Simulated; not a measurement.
LaTe: the change of pressure and energy above given cell with volume ratio

Results calculated with an electronic-structure code, not measured. Plane-wave density functional theory, PAW datasets, Gaussian smearing 0.05 eV: equation of state, the given cell scaled in volume with shape and atoms relaxed at each volume.

The cell before it is scaled or strained (space group Pm-3m, No. 221):
```
CELL_PARAMETERS angstrom
3.93840 0.00000 0.00000
0.00000 3.93840 0.00000
0.00000 0.00000 3.93840
ATOMIC_POSITIONS crystal
La 0.00000 0.00000 0.00000
Te 0.50000 0.50000 0.50000
```

Settings of every row: paw set soft_2; functional PBE; spin treatment none; moment partition spheres; spin axis none; wave cutoff 420 eV; k mesh 10x10x10; symmetry use detected.

Atom hubbard u: 0 on all atoms.

Limits: no spin-orbit coupling, which can matter with elements this heavy; the cell comes from a prototype or a list of computed structures and needn't be the stable phase.

| row | volume ratio | V (Å³/atom) | pressure (GPa) | energy above given cell (meV per atom) |
| --- | --- | --- | --- | --- |
| 1 | 0.945 | 28.864 | 3.621 | 17.72 |
| 2 | 0.96 | 29.322 | ? | ? |
| 3 | 0.98 | 29.933 | 1.151 | 2.03 |
| 4 | 1 | 30.544 | -0.065 | 0 |
| 5 | 1.02 | 31.155 | -1.158 | 2.37 |
| 6 | 1.04 | 31.766 | -2.139 | 8.7 |
| 7 | 1.07 | 32.682 | -3.426 | 24.74 |
| 8 | 1.1 | 33.598 | -4.519 | 47.57 |

Question: what pressure and energy above given cell should row 2 give?

Worked fit of pressure. Take u = (V_r/V)^(2/3) − 1 with V_r = 31.155 Å³ an atom, which is twice the finite (Eulerian) strain; such expansions in the strain, on which the Birch-Murnaghan equation of state is built, carry the rest volume and the bulk modulus. The shown rows have u = 0.05224, 0.02703, 0.01329, 0, -0.01286, -0.0314, -0.04908. Least squares give pressure = −1.1578 + 79.174 × u + 226.41 × u² + 174.8 × u³ GPa; a parabola predicts inner rows, each left out in turn, worse (root mean square 0.0063 against 0.00022 GPa). All shown rows lie on it to the printed digit. The pressure vanishes at u = 0.0141, or V = 30.51 Å³ an atom, and there the bulk modulus with shape and atoms relaxed is B = −V dP/dV = (2/3)(1 + u) dP/du = 57.9 GPa. The withheld row has u = 0.04125, so the fit gives −1.1578 + 79.174 × (0.04125) + 226.41 × (0.04125)² + 174.8 × (0.04125)³ = 2.506 GPa.

The calculation gave 2.506 GPa. The fit meets it to the printed digit.

Worked fit of energy above given cell. Take u = (V_r/V)^(2/3) − 1 with V_r = 31.155 Å³ an atom, which is twice the finite (Eulerian) strain; such expansions in the strain, on which the Birch-Murnaghan equation of state is built, carry the rest volume and the bulk modulus. The shown rows have u = 0.05224, 0.02703, 0.01329, 0, -0.01286, -0.0314, -0.04908. Least squares give energy above given cell = 2.373 − 338.25 × u + 11981.5 × u² + 2243 × u³ meV per atom; a parabola predicts inner rows, each left out in turn, worse (root mean square 0.081 against 0.003 meV per atom). All shown rows lie on it to the printed digit. Its lowest point lies at u = 0.0141, or V = 30.51 Å³ an atom, and the curvature there gives the bulk modulus with shape and atoms relaxed, B = (4/9)(1 + u)² E″(u)/V = 58 GPa. The withheld row has u = 0.04125, so the fit gives 2.373 − 338.25 × (0.04125) + 11981.5 × (0.04125)² + 2243 × (0.04125)³ = 8.96 meV per atom.

The calculation gave 8.97 meV per atom. The fit lies 0.01 meV per atom (0.021 % of the column's range) below it, one unit of the last digit.

Run times: 8 of the runs behind this (PBE single point; inputs of 2 atoms) needed 1.6 to 9.5 s of wall time each (median 1.7 s), on 2 threads of Arm Neoverse V2. Launch command: `dft run input.yaml --threads 2 --pin off --max-ram 2662MiB --backend cpu --events-out ev --progress --plain --runs-dir out`. The hosts were shared, so the times are rough. The program was a development build.
